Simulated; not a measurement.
**LaSe (rocksalt): a single-point run**

Aim: a sound single-point run of LaSe (rocksalt). The structure is shown as the input types it.

Method: DFT PBE, spin-orbit coupling, plane waves, PAW.

2 further runs of the same task are left out: 1 that didn't finish, 1 set aside as unsound or not needed.

### 1 The structure to begin with

Symmetry: Fm-3m, No. 225, cubic system. Conventional cell: a = 6.106 Å, b = 6.106 Å, c = 6.106 Å, α = 90.00°, β = 90.00°, γ = 90.00°. Around La (site symmetry m-3m) lie 6 Se at 3.05 Å. Around Se (site symmetry m-3m) lie 6 La at 3.05 Å.

As a file:

```
CELL_PARAMETERS angstrom
0.00000 3.05295 3.05295
3.05295 0.00000 3.05295
3.05295 3.05295 0.00000
ATOMIC_POSITIONS crystal
La 0.50000 0.50000 0.50000
Se 0.00000 0.00000 0.00000
```

### 2 The calculation

File input.yaml:

```yaml
crystal:
  lattice:
    - [0.0, 3.0529515196, 3.0529515196]
    - [3.0529515196, 0.0, 3.0529515196]
    - [3.0529515196, 3.0529515196, 0.0]
  atoms:
    - { symbol: La, position: [0.5, 0.5, 0.5] }
    - { symbol: Se, position: [0.0, 0.0, 0.0] }
basis:
  ecutwfc: 420
  ecutrho_ratio: 4
kpoints:
  mp_grid: { grid: [10, 10, 10] }
hamiltonian:
  xc: pbe
scf:
  occupations: { method: fixed }
  max_iter: 100
output:
  forces: true
  stress: true
magnetization:
  noncollinear: true
  spin_orbit: true
```

Started as:

```sh
dft run input.yaml --threads 4 --pin off --max-ram 8192MiB --backend cpu --events-out ev --progress --plain --runs-dir out
```

What happens when this is run?

This run ends as converged, with warnings (band overlap at count, metallic iterate, unresolved pair at count). Its log warns: «a fill by count may have filled part of one level: at k-index 12 the highest filled band, 12.409370 eV, and the lowest empty band, 12.409370 eV, stand 0.000e0 eV apart ...»

Look at the input: scf.occupations.method is fixed; scf.occupations.width is missing. The risk: fixed occupations where they can't hold. The run converged, but that does not make its result sound.

To check: set scf.occupations.method to gaussian and scf.occupations.width to 0.05.

Time and hardware: one of the runs behind this, the PBE single point with spin-orbit coupling (2 atoms in its input), needed 12 s (wall time) on 4 threads of AMD EPYC (Zen 3), with a peak memory of 0.71 GiB. The host was shared, so the time is rough. The program was a development build.
